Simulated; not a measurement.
An input:

```yaml
crystal:
  lattice:
    - [5.2766069833, 0.0, 0.0]
    - [-2.6383034917, 4.5696756934, 0.0]
    - [0.0, 0.0, 3.2177533418]
  atoms:
    - { symbol: Mg, position: [1.0, 1.0, 0.0] }
    - { symbol: Mg, position: [0.3333333333, 0.6666666667, 0.5] }
    - { symbol: Mg, position: [0.6666666667, 0.3333333333, 0.5] }
hamiltonian:
  xc: blyp
  pseudopotentials:
    kind: paw
    paw:
      Mg: "pseudopotentials/Mg.paw"
basis:
  ecutwfc: 420
  fft_grid_basis: typed
kpoints:
  mp_grid: { grid: [8, 8, 11], shift: [0, 0, 0] }
magnetization:
  spin_polarized: false
scf:
  occupations: { method: fermi_dirac, width: 0.1 }
  lower_state_search: "off"
output:
  stress: true
  write_density: true
  write_potential: true
  elf: true
  volumetric_format: npy
```

and its output:

```
Engine: dft, x86_64-unknown-linux-gnu
Pseudopotentials: kind: paw
Pseudopotential: Mg, paw, valence charge 10, recommended cutoff 420 eV (normal) 
Functional definition: BLYP
  parameter beta = 0.0042
  parameter a = 0.04918
  parameter b = 0.132
  parameter c = 0.2533
  parameter d = 0.349
  exchange = b88_x(beta = beta)
  correlation = lyp_c(a = a, b = b, c = c, d = d)
Crystal: 3 atoms, lattice volume = 77.588 Å³
Basis set: ecut = 420 eV, 1529 PW (Γ), exchange–correlation on 72×72×48 points (8 copies of the dense FFT grid, shifted against one another)
Bands: 19, of which v1, the nominal top of the filled ones, is band 15 counted from 1 (14 counted from 0)
Symmetry: 24 space group operations
Space group: P6/mmm (ITA 191), of the structure as read, at distance tolerance 4.3e-5 Å
k-points: 60 of 704
Non-local potential: Mg, projectors of the file, l = 0: 3, l = 1: 2, l = 2: 1
PAW form: soft (Blöchl's): semilocal exchange-correlation on the pseudo side does not see the compensation charge
PAW frozen core: Mg, regenerated for the run's functional, and the local potential with it (the file was generated under x = pbe(κ = 0.804, μ = 0.2195149727645171), c = pbe(β = 0.06672455060314922))
PAW one-centre angular grid: Mg, 110 points (default); XC on 64 Gauss nodes
Initial density: superposition of atomic densities (neutral atoms: chi_scale 0, normalization atom), corrected by the library's trained network
Initial wavefunctions: pseudopotential atomic-orbital guess
Functional: x = b88, c = lyp
SCF iter   1: F=—  HF=-5780.120679 eV  |F-HF|=—  |Δ(HF+E_count)|=         —  Δρ=3.07e-3  dr2=1.05e-2  ethr=1.77e-3  ⟨swp⟩=5.7  Hψ=5107  notcnv=0
SCF iter   2: F=—  HF=-5780.120770 eV  |F-HF|=—  |Δ(HF+E_count)|=   9.06e-5  Δρ=2.32e-3  dr2=5.87e-3  ethr=3.49e-5  ⟨swp⟩=1.1  Hψ=1630  notcnv=0
SCF iter   3: F=—  HF=-5780.122055 eV  |F-HF|=—  |Δ(HF+E_count)|=   1.29e-3  Δρ=9.12e-4  dr2=8.23e-4  ethr=1.96e-5  ⟨swp⟩=2.0  Hψ=1311  notcnv=0
SCF iter   4: F=—  HF=-5780.122065 eV  |F-HF|=—  |Δ(HF+E_count)|=   9.88e-6  Δρ=5.02e-4  dr2=7.81e-5  ethr=2.74e-6  ⟨swp⟩=2.9  Hψ=1829  notcnv=0
SCF iter   5: F=—  HF=-5780.121998 eV  |F-HF|=—  |Δ(HF+E_count)|=   6.72e-5  Δρ=2.72e-4  dr2=1.83e-5  ethr=2.60e-7  ⟨swp⟩=2.0  Hψ=2049  notcnv=0
SCF iter   6: F=—  HF=-5780.121964 eV  |F-HF|=—  |Δ(HF+E_count)|=   3.38e-5  Δρ=1.04e-4  dr2=3.11e-6  ethr=6.08e-8  ⟨swp⟩=2.0  Hψ=1915  notcnv=0
SCF iter   7: F=—  HF=-5780.121961 eV  |F-HF|=—  |Δ(HF+E_count)|=   3.34e-6  Δρ=2.39e-5  dr2=1.48e-7  ethr=1.04e-8  ⟨swp⟩=2.0  Hψ=2028  notcnv=0
SCF iter   8: F=-5780.121961 eV  HF=-5780.121961 eV  |F-HF|=1.09e-9  |Δ(HF+E_count)|=   1.53e-7  Δρ=9.91e-7  dr2=4.49e-10  ethr=3.33e-10  ⟨swp⟩=8.1  Hψ=7286  notcnv=0
SCF 1 converged in 8 iterations: F = -5780.121961 eV  dr2 = 4.49e-10
SCF converged after 8 iterations
Free energy (F): -5780.121961 eV
Harris-Foulkes:  -5780.121961 eV  (|F-HF|=1.09e-9)
Internal energy: -5780.076641 eV  (E = F + TS)
E sigma→0 (E₀):  -5780.099301 eV
Entropy (-TS):   -0.045319 eV (-15.106 meV/atom)
Fermi energy:    5.172162 eV
--- Per-component energies (eV) ---
  E_band       = -1099.099378
  E_kinetic    = 223.090919
  E_local      = -4998.894827  (includes V_loc(G=0)·N_el)
  E_nonlocal   = 277.015620
  E_hartree    = 1796.936783
  E_xc         = -81.499749
  E_vxc        = -105.480136  (∫ρ·V_xc dr)
  E_paw        = -890.641442  (= ΣΔE_a)
  E_vpaw       = -88.705180  (= ΣTr[D̂ρ^β])
  E_aug_tail   = -0.000000  (compensation charges beyond the density's cutoff)
  E_ewald      = -2106.090665
  E_core_change = 0.006721  (= ΣΔE_core)
  E_smearing   = -0.045319  (= −TS)
  E_closure    = 0.000000  (closes the sum)
  Σ components = -5780.121961   (vs F -5780.121961, Δ=0.00e0)
--- Stress (GPa, compression-positive) ---
       -1.989646      -0.000000      -0.000000
       -0.000000      -1.989646       0.000000
       -0.000000       0.000000      -1.590618
  P = ⅓ Tr σ = -1.8566 GPa (-18.566 kbar)
--- Band table (eV; the first three rows and the last of 60) ---
  k-point 0: bands = ["-71.3385", "-71.1911", "-71.1882", "-38.2919", "-38.2919", "-38.2764", "-38.1478", "-38.1478", "-38.1410", "-38.1377", "-38.1291", "-38.1291", "-1.2747", "5.5292", "5.5292", "5.5932", "5.5932", "6.0941", "6.1365"]
  k-point 1: bands = ["-71.3384", "-71.1910", "-71.1882", "-38.2918", "-38.2918", "-38.2776", "-38.1477", "-38.1477", "-38.1422", "-38.1388", "-38.1291", "-38.1291", "-1.1544", "5.6383", "5.6383", "5.7040", "5.7040", "6.2070", "6.2537"]
  k-point 2: bands = ["-71.3382", "-71.1908", "-71.1880", "-38.2915", "-38.2915", "-38.2806", "-38.1474", "-38.1474", "-38.1453", "-38.1418", "-38.1288", "-38.1288", "-0.7944", "5.9650", "5.9650", "6.0365", "6.0365", "6.5162", "6.6005"]
  k-point 59: bands = ["-71.3377", "-71.1890", "-71.1886", "-38.2907", "-38.2906", "-38.2906", "-38.1537", "-38.1532", "-38.1481", "-38.1389", "-38.1357", "-38.1264", "3.7062", "3.7540", "4.5686", "5.0308", "5.1377", "5.9290", "9.5985"]
```

Cost: the BLYP equation of state behind this (3 atoms in its input) took 4.1 s on 2 threads of Intel Xeon Platinum 8488C (Sapphire Rapids). The host was shared, so the time is rough. The program was a development build.
